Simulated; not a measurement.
# InSb: restoring forces

Aim: deform InSb (atom 2 (Sb) moved by (0.035, 0.035, 0.000) Å) and compute stress, forces and field gradients with LAPW, PAW and all-electron datasets made for the crystal.

Computed with an electronic-structure code (DFT PBE, scalar-relativistic, unless a step's input says otherwise).

1 further run of the same task is left out (set aside as unsound or not needed).

## Step 1: Starting point

Symmetry: F-43m, No. 216, cubic system. Conventional cell: a = 6.638 Å, b = 6.638 Å, c = 6.638 Å, α = 90.00°, β = 90.00°, γ = 90.00°. In (site symmetry -43m) has 4 Sb at 2.87 Å as nearest neighbours. Sb (site symmetry -43m) is surrounded by 4 In at 2.87 Å.

Coordinates:

```xyz
2
Lattice="0.0000 3.3188 3.3188 3.3188 0.0000 3.3188 3.3188 3.3188 0.0000" Properties=species:S:1:pos:R:3 pbc="T T T"
In    0.0000    0.0000    0.0000
Sb    1.6594    1.6594    1.6594
```

Atoms are numbered in the order of the input: In1, Sb2.

## Step 2: After the deformation

Space group F-43m before, Cm after.

## Step 3: Full-potential LAPW

Contents of input.yaml:

```yaml
crystal:
  lattice:
    - [0.0, 3.3187520224, 3.3187520224]
    - [3.3187520224, 0.0, 3.3187520224]
    - [3.3187520224, 3.3187520224, 0.0]
  atoms:
    - { symbol: In, position: [0.0, 0.0, 0.0] }
    - { symbol: Sb, position: [0.25, 0.25, 0.2606531009] }
kpoints:
  mp_grid: { grid: [9, 9, 9] }
scf:
  occupations: { method: fermi_dirac, width: 0.05 }
hamiltonian:
  xc: pbe
  pseudopotentials: { kind: all_electron, lapw: { basis_error: 0.0005 } }
output:
  forces: true
  stress: true
  eigenvalues: true
```

The run is started by

```
dft run input.yaml --threads 1 --pin off --max-ram 2048MiB --backend cpu --events-out ev --progress --plain --runs-dir out
```

Output, shortened:

```text
LAPW: plane waves up to 8.386 Å⁻¹, error target 5.0e-4 eV per atom; small_component_spin mean_spin; In in spheres of 1.422 Å, 21 of its electrons in bands, Dirac shells []; Sb in spheres of 1.411 Å, 23 of its electrons in bands, Dirac shells []
[...]
Pseudopotentials: kind: all_electron
Pseudopotential: In, LAPW, valence charge 21, Koelling and Harmon's equation, gaussian nucleus
Pseudopotential: Sb, LAPW, valence charge 23, Koelling and Harmon's equation, gaussian nucleus
Functional definition: PBE
[...]
Crystal: 2 atoms, lattice volume = 73.106 Å³
Basis set: ecut = 267.96563040766006 eV, 725 PW (Γ), exchange–correlation at level 2
Bands: 27, of which v1, the nominal top of the filled ones, is band 22 counted from 1 (21 counted from 0)
Symmetry: 2 space group operations
Space group: Cm (ITA 8), of the structure as read, at distance tolerance 4.2e-5 Å
k-points: 205 of 729 (time reversal used)
[...]
SCF iter   1: F=—  HF=-336414.502543 eV  |F-HF|=—  |Δ(HF+E_count)|=         —  Δρ=1.80e-2  dr2=3.91e-1  ethr=8.84e-4  ⟨swp⟩=2.6  Hψ=35546  notcnv=0
[...]
the basis was enlarged: its passes take 226.5 KiB over the memory plan, 1 of 1 planned eigensolver slots
[...]
SCF iter   6: F=-336414.408481 eV  HF=-336414.408481 eV  |F-HF|=2.24e-7  |Δ(HF+E_count)|=   1.59e-5  Δρ=9.21e-6  dr2=8.09e-8  ethr=1.17e-8  ⟨swp⟩=3.0  Hψ=16209  notcnv=0
[...]
SCF converged after 6 iterations
Free energy (F): -336414.408481 eV
[...]
E sigma→0 (E₀):  -336414.408275 eV
Entropy (-TS):   -0.000413 eV (-0.206 meV/atom)
Fermi energy:    8.858700 eV
[...]
--- Forces (eV/Å), atoms counted from 1 ---
  atom   1  In     0.20719160     0.20719160    -0.01955793
  atom   2  Sb    -0.20720066    -0.20720066     0.01955524
[...]
--- Stress (GPa, compression-positive) ---
       -0.002357       0.040871      -0.474457
        0.040871      -0.002357      -0.474457
       -0.474457      -0.474457       0.015336
  P = ⅓ Tr σ = 0.0035 GPa (0.035 kbar)
--- Band table (eV; the first three rows and the last of 205) ---
  k-point 0: bands = ["-134.9294", "-106.5979", "-87.8995", "-87.8964", "-87.8936", "-65.0805", "-65.0784", "-65.0767", "-19.7161", "-19.7120", "-19.7065", "-19.6983", "-19.6975", "-5.7077", "-5.7009", "-5.6958", "-5.6348", "-5.6348", "-1.5194", "8.1660", "8.6606", "8.7645", "8.8606", [...]
[...]
```

Wall time 2.2 min (1 thread, shared host).

In short: pressure 0.00 GPa; largest force 0.294 eV/Å.

## Step 4: Frozen-core PAW

Changes to input.yaml since step 3:

```diff
@@ -14,3 +14,3 @@
   xc: pbe
-  pseudopotentials: { kind: all_electron, lapw: { basis_error: 0.0005 } }
+  pseudopotentials: { kind: paw }
 output:
@@ -19 +19,2 @@
   eigenvalues: true
+  efg: { contact_densities: true }
```

The run is started by

```
dft run input.yaml --threads 1 --pin off --max-ram 2048MiB --backend cpu --events-out ev --progress --plain --runs-dir out
```

Output, shortened:

```text
In, Sb: output.efg is read without spin–orbit coupling, which moves field gradients at and beside such atoms by some per cent and up to a factor of two; PAW files take it under magnetization.noncollinear and magnetization.spin_orbit
[...]
Pseudopotentials: kind: paw
Pseudopotential: In, paw, valence charge 13, recommended cutoff 420 eV (normal)
Pseudopotential: Sb, paw, valence charge 15, recommended cutoff 420 eV (normal)
Functional definition: PBE
[...]
Crystal: 2 atoms, lattice volume = 73.106 Å³
Basis set: ecut = 420 eV, 1459 PW (Γ), exchange–correlation on 64×64×64 points (8 copies of the dense FFT grid, shifted against one another)
Bands: 18, of which v1, the nominal top of the filled ones, is band 14 counted from 1 (13 counted from 0)
Symmetry: 2 space group operations
Space group: Cm (ITA 8), of the structure as read, at distance tolerance 4.2e-5 Å
[...]
  atom   1  In     0.20736249     0.20736249    -0.01959298
  atom   2  Sb    -0.20736550    -0.20736550     0.01959302
[...]
--- Stress (GPa, compression-positive) ---
       -0.010087       0.040989      -0.474814
        0.040989      -0.010087      -0.474814
       -0.474814      -0.474814       0.007611
  P = ⅓ Tr σ = -0.0042 GPa (-0.042 kbar)
--- PAW observables at the nuclei: V_zz in 10²¹ V/m², potentials from the cell's mean, atoms counted from 1 ---
  atom   1  In V_zz =    -1.845859   η = 0.9761   by run symmetry: allowed
            electrostatic potential = -7935.697161 V   contact ρ = 1133026.821639 e/Å³
  atom   2  Sb V_zz =    -0.690885   η = 0.9270   by run symmetry: allowed
            electrostatic potential = -8406.657277 V   contact ρ = 1350076.148429 e/Å³
--- Band table (eV; the first three rows and the last of 205) ---
  k-point 0: bands = ["-21.9817", "-21.9775", "-21.9714", "-21.9634", "-21.9625", "-7.9755", "-7.9689", "-7.9639", "-7.9028", "-7.9028", "-3.7887", "5.8955", "6.3916", "6.4957", "6.5920", "9.3946", "9.4658", "9.5519"]
[...]
```

It took 33 s on 1 thread, shared host.

In short: pressure 0.00 GPa; largest force 0.294 eV/Å; Vzz In1 -1.85 (η = 0.98), Sb2 -0.69 (η = 0.93) (10²¹ V/m²).

## Step 5: All-electron PAW on datasets made for the crystal

Changes to input.yaml since step 4:

```diff
@@ -14,3 +14,3 @@
   xc: pbe
-  pseudopotentials: { kind: paw }
+  pseudopotentials: { kind: all_electron, datasets: crystal }
 output:
```

The run is started by

```
dft run input.yaml --threads 1 --pin off --max-ram 2048MiB --backend cpu --events-out ev --progress --plain --runs-dir out
```

Output, shortened:

```text
[...]
In, Sb: output.efg is read without spin–orbit coupling, which moves field gradients at and beside such atoms by some per cent and up to a factor of two; PAW files take it under magnetization.noncollinear and magnetization.spin_orbit
[...]
Pseudopotentials: kind: all_electron
Pseudopotential: In, paw, valence charge 13, recommended cutoff 240 eV (normal), Koelling and Harmon's equation, gaussian nucleus
Pseudopotential: Sb, paw, valence charge 15, recommended cutoff 240 eV (normal), Koelling and Harmon's equation, gaussian nucleus
Functional definition: PBE
[...]
Crystal: 2 atoms, lattice volume = 73.106 Å³
Basis set: ecut = 240 eV, 609 PW (Γ), exchange–correlation on 48×48×48 points (8 copies of the dense FFT grid, shifted against one another)
Bands: 13, of which v1, the nominal top of the filled ones, is band 9 counted from 1 (8 counted from 0)
Symmetry: 2 space group operations
[...]
  atom   1  In     0.20725979     0.20725979    -0.01957336
  atom   2  Sb    -0.20723477    -0.20723477     0.01956663
[...]
--- Stress (GPa, compression-positive) ---
       -0.003092       0.040908      -0.474381
        0.040908      -0.003092      -0.474381
       -0.474381      -0.474381       0.014585
  P = ⅓ Tr σ = 0.0028 GPa (0.028 kbar)
  It holds what live shells' own plane waves past their cutoff add
--- PAW observables at the nuclei: V_zz in 10²¹ V/m², potentials from the cell's mean, atoms counted from 1 ---
  atom   1  In V_zz =    -1.844342   η = 0.9765   by run symmetry: allowed
            electrostatic potential = -7935.631779 V   contact ρ = 1132967.891658 e/Å³
  atom   2  Sb V_zz =    -0.672070   η = 0.9251   by run symmetry: allowed
            electrostatic potential = -8406.617795 V   contact ρ = 1349961.222751 e/Å³
--- Band table (eV; the first three rows and the last of 205) ---
  k-point 0: bands = ["-5.7072", "-5.7004", "-5.6953", "-5.6343", "-5.6342", "-1.5193", "8.1663", "8.6606", "8.7646", "8.8608", "11.6644"]
[...]
```

Run time: 35 s. Hardware: 1 thread, shared host.

This run gives: pressure 0.00 GPa; largest force 0.294 eV/Å; Vzz In1 -1.84 (η = 0.98), Sb2 -0.67 (η = 0.93) (10²¹ V/m²).

## Step 6: Stress and forces compared

Stress (GPa, compression positive):

```csv
method,xx,yy,zz,yz,xz,xy
LAPW,0.00,0.00,0.02,-0.47,-0.47,0.04
PAW,-0.01,-0.01,0.01,-0.47,-0.47,0.04
crystal datasets,0.00,0.00,0.01,-0.47,-0.47,0.04
```

Forces (eV/Å):

```
atom  LAPW x  LAPW y  LAPW z   PAW x   PAW y   PAW z  crystal datasets x  crystal datasets y  crystal datasets z
 In1   0.207   0.207  -0.020   0.207   0.207  -0.020               0.207               0.207              -0.020
 Sb2  -0.207  -0.207   0.020  -0.207  -0.207   0.020              -0.207              -0.207               0.020
```

| method | pressure (GPa) | largest force (eV/Å) | Vzz In1 (10²¹ V/m²) | Vzz Sb2 (10²¹ V/m²) | SCF cycles, all passes | time |
| --- | --- | --- | --- | --- | --- | --- |
| LAPW | 0.00 | 0.294 | – | – | 6 | 2.2 min |
| PAW | 0.00 | 0.294 | -1.85 | -0.69 | 8 | 33 s |
| crystal datasets | 0.00 | 0.294 | -1.84 | -0.67 | 7 | 35 s |

## Step 7: Outcome

| quantity | value |
| --- | --- |
| pressure | LAPW 0.00, PAW 0.00, crystal datasets 0.00 GPa |
| largest shear or deviatoric stress (LAPW) | 0.47 GPa |
| force on Sb2 along the move | -0.293 eV/Å |

In words: Sb2 feels a force against its move, a stiffness of 5.86 eV/Å² with all periodic images moving together. No run of the undeformed cell stands beside it, so the pressure holds what the given cell had before the change. PAW: stress within 0.01 GPa of LAPW, forces within 1 meV/Å. Crystal datasets: stress within 0.01 GPa of LAPW, forces within 1 meV/Å.
